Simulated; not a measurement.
# Dielectric response of MgO (001) films, part 2 of 3

Wanted: ε of rocksalt MgO (001) by finite fields on slabs, and the band edges against the vacuum where run.

Plane-wave DFT, PBE, built-in PAW (the session's first sound run).

So far, gap on the k-mesh (eV): step 2 (relaxing the film, 6 atoms, units 3) 3.50; step 11 (single point on the relaxed film, 8 atoms, units 4) 3.59; step 12 (atoms held, 8 atoms, units 4, field 0.05 V/Å) 3.56; step 13 (atoms held, 8 atoms, units 4, field -0.05 V/Å) 3.56; step 15 (relaxing the film, 10 atoms, units 5) 3.65.

### 16. The relaxed film, single point, 10 atoms, units 5

File input.yaml:

```yaml
crystal:
  lattice:
    - [2.97691955, 0.0, 0.0]
    - [0.0, 2.97691955, 0.0]
    - [0.0, 0.0, 26.42]
  atoms:
    - { symbol: Mg, position: [0.5, 0.5, 0.3387789799] }
    - { symbol: O, position: [0.0, 0.0, 0.3369731713] }
    - { symbol: Mg, position: [0.0, 0.0, 0.4187843996] }
    - { symbol: O, position: [0.5, 0.5, 0.419069912] }
    - { symbol: Mg, position: [0.5, 0.5, 0.5000000001] }
    - { symbol: O, position: [0.0, 0.0, 0.4999999998] }
    - { symbol: Mg, position: [0.0, 0.0, 0.5812156005] }
    - { symbol: O, position: [0.5, 0.5, 0.5809300878] }
    - { symbol: Mg, position: [0.5, 0.5, 0.6612210204] }
    - { symbol: O, position: [0.0, 0.0, 0.6630268286] }
kpoints:
  mp_grid: { grid: [10, 10, 1] }
hamiltonian:
  xc: pbe
scf:
  occupations: { method: fixed }
  convergence: { dr2_threshold: 1.0e-09 }
efield:
  axis: 3
  dipole_correction: true
  ramp_position: 0.97
  ramp_width: 0.06
output:
  eigenvalues: true
  write_potential: true
  write_density: true
  volumetric_format: npy
```

Command:

```
$ dft run input.yaml --threads 4 --pin off --max-ram 16384MiB --backend cpu --events-out ev --progress --plain --runs-dir out
```

Elapsed: 7.1 s, on 4 threads of Arm Neoverse V1, shared host; peak memory 0.66 GiB.

The gap is 3.65 eV, with the valence edge 5.23 eV and the conduction edge 1.58 eV under the upper vacuum level.

### 17. Atoms held, 10 atoms, units 5, field 0.05 V/Å

input.yaml: that of step 16 with these lines changed.

```diff
@@ -22,3 +22,3 @@
   occupations: { method: fixed }
-  convergence: { dr2_threshold: 1.0e-09 }
+  convergence: { dr2_threshold: 1.0e-10 }
 efield:
@@ -28,4 +28,4 @@
   ramp_width: 0.06
+  amplitude: 0.05
 output:
-  eigenvalues: true
   write_potential: true
```

Elapsed: 9.2 s, on 4 threads; peak memory 0.65 GiB; 35 s of CPU time.

The dipole is 0.0205 e·Å, and the gap on the mesh 3.583 eV.

### 18. Single point, 10 atoms, units 5, field -0.05 V/Å

input.yaml: that of step 17 with these lines changed.

```diff
@@ -28,3 +28,3 @@
   ramp_width: 0.06
-  amplitude: 0.05
+  amplitude: -0.05
 output:
```

Run time: 9.2 s. Hardware: 4 threads; peak memory 0.65 GiB; 35 s of CPU time.

The dipole is -0.0205 e·Å, and the gap on the mesh 3.583 eV.

### 19. Response with the atoms held, 10 atoms, units 5

This step: plane-wave DFT, PBE, built-in PAW; response to a field along the normal, atoms held.

Local field over the applied field, running mean. From the potentials at -0.05 and 0.05 V/Å; running mean over 2.105 Å, taken twice. The local field over applied field by z:

z (Å), local field over applied field and a bar from the least value:
```
        4      0.999 ##############################
        5      0.990 ##############################
        6      0.935 ###########################
        7      0.750 ####################
        8      0.463 ########
        9      0.287 #
       10      0.274 
       11      0.297 #
       12      0.305 ##
       13      0.306 ##
       14      0.306 ##
       15      0.302 #
       16      0.285 #
       17      0.267 
       18      0.366 ####
       19      0.631 ###############
       20      0.877 #########################
       21      0.977 #############################
       22      0.997 ##############################
```

The induced dipole is that of a conductor 8.39 Å thick.

### 20. Relaxing in the field, 10 atoms, units 5, field 0.05 V/Å

This step: plane-wave DFT, PBE, built-in PAW.

The same pair of relaxations in the field for this thickness.

input.yaml: that of step 18 with these lines changed.

```diff
@@ -28,3 +28,6 @@
   ramp_width: 0.06
-  amplitude: -0.05
+  amplitude: 0.05
+relax:
+  f_tol: 0.0006
+  max_steps: 70
 output:
```

Run time: 19 s. Hardware: 4 threads; peak memory 0.6 GiB; 74 s of CPU time.

Hardly anything moved in the relaxation; the energy changed by under 0.2 meV an atom.

The relaxation took 4 steps and lowered the energy by 1.6e-4 eV; the largest force on the free atoms ends at 4.0e-4 eV/Å.

The dipole is 0.0266 e·Å, and the gap on the mesh 3.633 eV.

### 21. Field on, atoms free, 10 atoms, units 5, field -0.05 V/Å

input.yaml: that of step 20 with these lines changed.

```diff
@@ -28,3 +28,3 @@
   ramp_width: 0.06
-  amplitude: 0.05
+  amplitude: -0.05
 relax:
```

It took 18 s on 4 threads; peak memory 0.6 GiB; 71 s of CPU time.

Hardly anything moved in the relaxation; the energy changed by under 0.2 meV an atom.

The relaxation took 4 steps and lowered the energy by 1.6e-4 eV; the largest force on the free atoms ends at 4.0e-4 eV/Å.

The dipole is -0.0266 e·Å, and the gap on the mesh 3.633 eV.

### 22. Response with the atoms relaxed, 10 atoms, units 5

This step: plane-wave DFT, PBE, built-in PAW; response to a field along the normal, atoms relaxed.

Local field over the applied field, running mean. From the potentials at -0.05 and 0.05 V/Å; running mean over 2.105 Å, taken twice. The local field over applied field by z:

z (Å), local field over applied field and a bar:
```
      4.0      0.999 ##############################
      4.5      0.997 ##############################
      5.0      0.991 ##############################
      5.5      0.977 #############################
      6.0      0.942 ############################
      6.5      0.856 ##########################
      7.0      0.723 ######################
      7.5      0.532 ################
      8.0      0.322 #########
      8.5      0.168 #####
      9.0      0.063 #
      9.5      0.018 
     10.0      0.033 
     10.5      0.049 #
     11.0      0.059 #
     11.5      0.080 ##
     12.0      0.083 ##
     12.5      0.080 ##
     13.0      0.079 ##
     13.5      0.079 ##
     14.0      0.080 ##
     14.5      0.084 ##
     15.0      0.077 ##
     15.5      0.056 #
     16.0      0.048 #
     16.5      0.029 
     17.0      0.021 
     17.5      0.076 ##
     18.0      0.188 #####
     18.5      0.354 ##########
     19.0      0.565 #################
     19.5      0.749 ######################
     20.0      0.872 ##########################
     20.5      0.949 ############################
     21.0      0.980 #############################
     21.5      0.992 ##############################
     22.0      0.997 ##############################
```

The induced dipole is that of a conductor 10.88 Å thick.

### 23. Relaxing the film, 12 atoms, units 6

This step: plane-wave DFT, PBE, built-in PAW.

System of this step: MgO (001), 6 units. The cell holds 12 atoms: 6 Mg and 6 O. Cell: a = 2.977 Å, b = 2.977 Å, c = 28.525 Å, α = 90.0°, β = 90.0°, γ = 90.0°. It derives from MgO (rocksalt MgO). Vacuum lies along c.

File input.yaml:

```yaml
crystal:
  lattice:
    - [2.97691955, 0.0, 0.0]
    - [0.0, 2.97691955, 0.0]
    - [0.0, 0.0, 28.525]
  atoms:
    - { symbol: Mg, position: [0.5, 0.5, 0.3155127082] }
    - { symbol: O, position: [0.0, 0.0, 0.3155127082] }
    - { symbol: Mg, position: [0.0, 0.0, 0.3893076249] }
    - { symbol: O, position: [0.5, 0.5, 0.3893076249] }
    - { symbol: Mg, position: [0.5, 0.5, 0.4631025416] }
    - { symbol: O, position: [0.0, 0.0, 0.4631025416] }
    - { symbol: Mg, position: [0.0, 0.0, 0.5368974584] }
    - { symbol: O, position: [0.5, 0.5, 0.5368974584] }
    - { symbol: Mg, position: [0.5, 0.5, 0.6106923751] }
    - { symbol: O, position: [0.0, 0.0, 0.6106923751] }
    - { symbol: Mg, position: [0.0, 0.0, 0.6844872918] }
    - { symbol: O, position: [0.5, 0.5, 0.6844872918] }
kpoints:
  mp_grid: { grid: [10, 10, 1] }
hamiltonian:
  xc: pbe
scf:
  occupations: { method: fixed }
  convergence: { dr2_threshold: 1.0e-09 }
efield:
  axis: 3
  dipole_correction: true
  ramp_position: 0.97
  ramp_width: 0.06
relax:
  f_tol: 0.003
  max_steps: 100
output:
  write_potential: true
  write_density: true
  volumetric_format: npy
```

Wall time 26 s (4 threads); peak memory 0.7 GiB.

Relaxation path:

```csv
step,energy less that of the first step (eV),largest force component (eV/Å)
1,0.0000,0.5711
2,-0.0308,0.1552
3,-0.0433,0.0641
4,-0.0450,0.0023
```

The run keeps the 8 symmetry operations that it works with, so distortions that break them were not tested.

The atoms that moved most (Å):

```csv
atom,dx,dy,dz,length
O2,0.000,0.000,-0.115,0.115
O12,0.000,0.000,0.115,0.115
Mg11,0.000,0.000,0.067,0.067
Mg1,0.000,0.000,-0.067,0.067
Mg9,0.000,0.000,0.058,0.058
Mg3,0.000,0.000,-0.058,0.058
O4,0.000,0.000,-0.051,0.051
O10,0.000,0.000,0.051,0.051
```

The relaxed structure:

```cif
data_structure
_symmetry_space_group_name_H-M 'P 1'
_symmetry_Int_Tables_number 1
_cell_length_a 2.9769
_cell_length_b 2.9769
_cell_length_c 28.5250
_cell_angle_alpha 90.000
_cell_angle_beta 90.000
_cell_angle_gamma 90.000
_cell_volume 252.79
loop_
_atom_site_label
_atom_site_type_symbol
_atom_site_fract_x
_atom_site_fract_y
_atom_site_fract_z
_atom_site_occupancy
Mg1 Mg 0.50000 0.50000 0.31316 1
O2 O 0.00000 0.00000 0.31149 1
Mg3 Mg 0.00000 0.00000 0.38726 1
O4 O 0.50000 0.50000 0.38753 1
Mg5 Mg 0.50000 0.50000 0.46250 1
O6 O 0.00000 0.00000 0.46245 1
Mg7 Mg 0.00000 0.00000 0.53750 1
O8 O 0.50000 0.50000 0.53755 1
Mg9 Mg 0.50000 0.50000 0.61274 1
O10 O 0.00000 0.00000 0.61247 1
Mg11 Mg 0.00000 0.00000 0.68684 1
O12 O 0.50000 0.50000 0.68851 1
```

The relaxation took 4 steps and lowered the energy by 0.045 eV; the largest force on the free atoms ends at 0.0023 eV/Å.

The gap is 3.68 eV, with the valence edge 5.22 eV and the conduction edge 1.55 eV under the upper vacuum level.

### 24. Single point on the relaxed film, 12 atoms, units 6

input.yaml, the sections that differ from step 23:

```yaml
crystal:
  lattice:
    - [2.97691955, 0.0, 0.0]
    - [0.0, 2.97691955, 0.0]
    - [0.0, 0.0, 28.525]
  atoms:
    - { symbol: Mg, position: [0.5, 0.5, 0.3131639043] }
    - { symbol: O, position: [0.0, 0.0, 0.3114892334] }
    - { symbol: Mg, position: [0.0, 0.0, 0.3872600252] }
    - { symbol: O, position: [0.5, 0.5, 0.3875319548] }
    - { symbol: Mg, position: [0.5, 0.5, 0.4625002335] }
    - { symbol: O, position: [0.0, 0.0, 0.4624537189] }
    - { symbol: Mg, position: [0.0, 0.0, 0.5374997675] }
    - { symbol: O, position: [0.5, 0.5, 0.5375462805] }
    - { symbol: Mg, position: [0.5, 0.5, 0.6127399751] }
    - { symbol: O, position: [0.0, 0.0, 0.6124680443] }
    - { symbol: Mg, position: [0.0, 0.0, 0.686836096] }
    - { symbol: O, position: [0.5, 0.5, 0.6885107664] }
output:
  eigenvalues: true
  write_potential: true
  write_density: true
  volumetric_format: npy
# kpoints, hamiltonian, scf, efield: as in step 23
# relax: removed
```

The job ended after 10 s (4 threads; peak memory 0.76 GiB).

The gap is 3.68 eV, with the valence edge 5.22 eV and the conduction edge 1.55 eV under the upper vacuum level.

### 25. Single point, 12 atoms, units 6, field 0.05 V/Å

input.yaml: that of step 24 with these lines changed.

```diff
@@ -24,3 +24,3 @@
   occupations: { method: fixed }
-  convergence: { dr2_threshold: 1.0e-09 }
+  convergence: { dr2_threshold: 1.0e-10 }
 efield:
@@ -30,4 +30,4 @@
   ramp_width: 0.06
+  amplitude: 0.05
 output:
-  eigenvalues: true
   write_potential: true
```

Run time: 12 s. Hardware: 4 threads; peak memory 0.75 GiB; 47 s of CPU time.

The dipole is 0.0242 e·Å, and the gap on the mesh 3.571 eV.

### 26. Single point, 12 atoms, units 6, field -0.05 V/Å

input.yaml: that of step 25 with these lines changed.

```diff
@@ -30,3 +30,3 @@
   ramp_width: 0.06
-  amplitude: 0.05
+  amplitude: -0.05
 output:
```

Run time: 12 s. Hardware: 4 threads; peak memory 0.75 GiB.

The dipole is -0.0242 e·Å, and the gap on the mesh 3.571 eV.

### 27. Response with the atoms held, 12 atoms, units 6

This step: plane-wave DFT, PBE, built-in PAW; response to a field along the normal, atoms held.

Local field over the applied field, running mean. From the potentials at -0.05 and 0.05 V/Å; running mean over 2.105 Å, taken twice. Local field over applied field against z:

z (Å), local field over applied field and a bar from the least value:
```
        5      0.989 ##############################
        6      0.933 ###########################
        7      0.745 ####################
        8      0.458 ########
        9      0.286 #
       10      0.274 
       11      0.297 #
       12      0.306 ##
       13      0.307 ##
       14      0.307 ##
       15      0.307 ##
       16      0.307 ##
       17      0.304 ##
       18      0.288 #
       19      0.266 
       20      0.344 ###
       21      0.595 ##############
       22      0.854 ########################
       23      0.971 #############################
       24      0.996 ##############################
```

The induced dipole is that of a conductor 9.87 Å thick.

### 28. Relaxing the film, 16 atoms, units 8

This step: plane-wave DFT, PBE, built-in PAW.

System of this step: MgO (001), 8 units. The cell holds 16 atoms: 8 Mg and 8 O. Its edges and angles: a = 2.977 Å, b = 2.977 Å, c = 32.735 Å, α = 90.0°, β = 90.0°, γ = 90.0°. It derives from MgO (rocksalt MgO). Vacuum lies along c.

File input.yaml:

```yaml
crystal:
  lattice:
    - [2.97691955, 0.0, 0.0]
    - [0.0, 2.97691955, 0.0]
    - [0.0, 0.0, 32.735]
  atoms:
    - { symbol: Mg, position: [0.5, 0.5, 0.2749350848] }
    - { symbol: O, position: [0.0, 0.0, 0.2749350848] }
    - { symbol: Mg, position: [0.0, 0.0, 0.3392393463] }
    - { symbol: O, position: [0.5, 0.5, 0.3392393463] }
    - { symbol: Mg, position: [0.5, 0.5, 0.4035436078] }
    - { symbol: O, position: [0.0, 0.0, 0.4035436078] }
    - { symbol: Mg, position: [0.0, 0.0, 0.4678478693] }
    - { symbol: O, position: [0.5, 0.5, 0.4678478693] }
    - { symbol: Mg, position: [0.5, 0.5, 0.5321521307] }
    - { symbol: O, position: [0.0, 0.0, 0.5321521307] }
    - { symbol: Mg, position: [0.0, 0.0, 0.5964563922] }
    - { symbol: O, position: [0.5, 0.5, 0.5964563922] }
    - { symbol: Mg, position: [0.5, 0.5, 0.6607606537] }
    - { symbol: O, position: [0.0, 0.0, 0.6607606537] }
    - { symbol: Mg, position: [0.0, 0.0, 0.7250649152] }
    - { symbol: O, position: [0.5, 0.5, 0.7250649152] }
kpoints:
  mp_grid: { grid: [10, 10, 1] }
hamiltonian:
  xc: pbe
scf:
  occupations: { method: fixed }
  convergence: { dr2_threshold: 1.0e-09 }
efield:
  axis: 3
  dipole_correction: true
  ramp_position: 0.97
  ramp_width: 0.06
relax:
  f_tol: 0.003
  max_steps: 100
output:
  write_potential: true
  write_density: true
  volumetric_format: npy
```

Run time: 56 s. Hardware: 4 threads; peak memory 0.89 GiB; 3.7 min of CPU time.

The relaxation took 5 steps and lowered the energy by 0.055 eV; the largest force on the free atoms ends at 3.7e-4 eV/Å.

The gap is 3.71 eV, with the valence edge 5.22 eV and the conduction edge 1.52 eV under the upper vacuum level.

### 29. Single point on the relaxed film, 16 atoms, units 8

File input.yaml:

```yaml
crystal:
  lattice:
    - [2.97691955, 0.0, 0.0]
    - [0.0, 2.97691955, 0.0]
    - [0.0, 0.0, 32.735]
  atoms:
    - { symbol: Mg, position: [0.5, 0.5, 0.2716897935] }
    - { symbol: O, position: [0.0, 0.0, 0.2702280203] }
    - { symbol: Mg, position: [0.0, 0.0, 0.3362704775] }
    - { symbol: O, position: [0.5, 0.5, 0.336505] }
    - { symbol: Mg, position: [0.5, 0.5, 0.4018601906] }
    - { symbol: O, position: [0.0, 0.0, 0.4018245713] }
    - { symbol: Mg, position: [0.0, 0.0, 0.4672766542] }
    - { symbol: O, position: [0.5, 0.5, 0.4672837649] }
    - { symbol: Mg, position: [0.5, 0.5, 0.5327233455] }
    - { symbol: O, position: [0.0, 0.0, 0.5327162357] }
    - { symbol: Mg, position: [0.0, 0.0, 0.598139809] }
    - { symbol: O, position: [0.5, 0.5, 0.5981754287] }
    - { symbol: Mg, position: [0.5, 0.5, 0.6637295221] }
    - { symbol: O, position: [0.0, 0.0, 0.663495001] }
    - { symbol: Mg, position: [0.0, 0.0, 0.728310206] }
    - { symbol: O, position: [0.5, 0.5, 0.7297719797] }
kpoints:
  mp_grid: { grid: [10, 10, 1] }
hamiltonian:
  xc: pbe
scf:
  occupations: { method: fixed }
  convergence: { dr2_threshold: 1.0e-09 }
efield:
  axis: 3
  dipole_correction: true
  ramp_position: 0.97
  ramp_width: 0.06
output:
  eigenvalues: true
  write_potential: true
  write_density: true
  volumetric_format: npy
```

Run time: 19 s. Hardware: 4 threads; peak memory 1 GiB.

The gap is 3.71 eV, with the valence edge 5.22 eV and the conduction edge 1.52 eV under the upper vacuum level.

### 30. Atoms held, 16 atoms, units 8, field 0.05 V/Å

input.yaml: that of step 29 with these lines changed.

```diff
@@ -28,3 +28,3 @@
   occupations: { method: fixed }
-  convergence: { dr2_threshold: 1.0e-09 }
+  convergence: { dr2_threshold: 1.0e-10 }
 efield:
@@ -34,4 +34,4 @@
   ramp_width: 0.06
+  amplitude: 0.05
 output:
-  eigenvalues: true
   write_potential: true
```

Run time: 22 s. Hardware: 4 threads; peak memory 0.98 GiB.

The dipole is 0.0314 e·Å, and the gap on the mesh 3.515 eV.

### 31. Atoms held, 16 atoms, units 8, field -0.05 V/Å

input.yaml: that of step 30 with these lines changed.

```diff
@@ -34,3 +34,3 @@
   ramp_width: 0.06
-  amplitude: 0.05
+  amplitude: -0.05
 output:
```

Wall time 22 s (4 threads); peak memory 0.98 GiB.

The dipole is -0.0314 e·Å, and the gap on the mesh 3.515 eV.

### 32. Response with the atoms held, 16 atoms, units 8

This step: plane-wave DFT, PBE, built-in PAW; response to a field along the normal, atoms held.

Local field over the applied field, running mean. From the potentials at -0.05 and 0.05 V/Å; running mean over 2.105 Å, taken twice. Table of local field over applied field by z:

```csv
z (Å),local field over applied field
4,0.998
5,0.988
6,0.929
7,0.735
8,0.448
9,0.282
10,0.275
11,0.298
12,0.306
13,0.307
14,0.307
15,0.307
16,0.307
17,0.307
18,0.307
19,0.307
20,0.307
21,0.305
22,0.293
23,0.269
24,0.308
25,0.521
26,0.801
27,0.954
28,0.993
```

The induced dipole is that of a conductor 12.84 Å thick.

### 33. Field on, atoms free, 16 atoms, units 8, field 0.05 V/Å

This step: plane-wave DFT, PBE, built-in PAW.

input.yaml: that of step 31 with these lines changed.

```diff
@@ -34,3 +34,6 @@
   ramp_width: 0.06
-  amplitude: -0.05
+  amplitude: 0.05
+relax:
+  f_tol: 0.0006
+  max_steps: 70
 output:
```

The job ended after 47 s (4 threads; peak memory 0.87 GiB).

The relaxation took 4 steps and lowered the energy by 2.4e-4 eV; the largest force on the free atoms ends at 2.8e-4 eV/Å.

The dipole is 0.0411 e·Å, and the gap on the mesh 3.657 eV.

### 34. Relaxing in the field, 16 atoms, units 8, field -0.05 V/Å

input.yaml: that of step 33 with these lines changed.

```diff
@@ -34,3 +34,3 @@
   ramp_width: 0.06
-  amplitude: 0.05
+  amplitude: -0.05
 relax:
```

It took 44 s on 4 threads; peak memory 0.87 GiB.

The relaxation took 4 steps and lowered the energy by 2.4e-4 eV; the largest force on the free atoms ends at 2.0e-4 eV/Å.

The dipole is -0.0411 e·Å, and the gap on the mesh 3.657 eV.

### 35. Response with the atoms relaxed, 16 atoms, units 8

This step: plane-wave DFT, PBE, built-in PAW; response to a field along the normal, atoms relaxed.

Local field over the applied field, running mean. From the potentials at -0.05 and 0.05 V/Å; running mean over 2.105 Å, taken twice. The local field over applied field by z:

```csv
z (Å),local field over applied field
4,0.999
5,0.990
6,0.934
7,0.700
8,0.301
9,0.0602
10,0.0362
11,0.0620
12,0.0850
13,0.0806
14,0.0777
15,0.0783
16,0.0791
17,0.0790
18,0.0784
19,0.0773
20,0.0816
21,0.0850
22,0.0517
23,0.0236
24,0.104
25,0.408
26,0.785
27,0.960
28,0.994
```

The induced dipole is that of a conductor 16.79 Å thick.

(Continued in part 3 of 3.)

[Logs are printed without paths, hosts, clocks, repeated set-up lines and the standing remarks that a program may print on its own settings, such as how far it seeks lower states.]

[Hosts, paths, dates, database ids (printed as entryN), source tags and the programs' standing remarks are cut or masked in the printed files.]

[Maps of the electrostatic potential energy from the program leave out the sawtooth potential of an applied field or a dipole correction, so their vacuum need not be flat; planar profiles and work functions include it.]
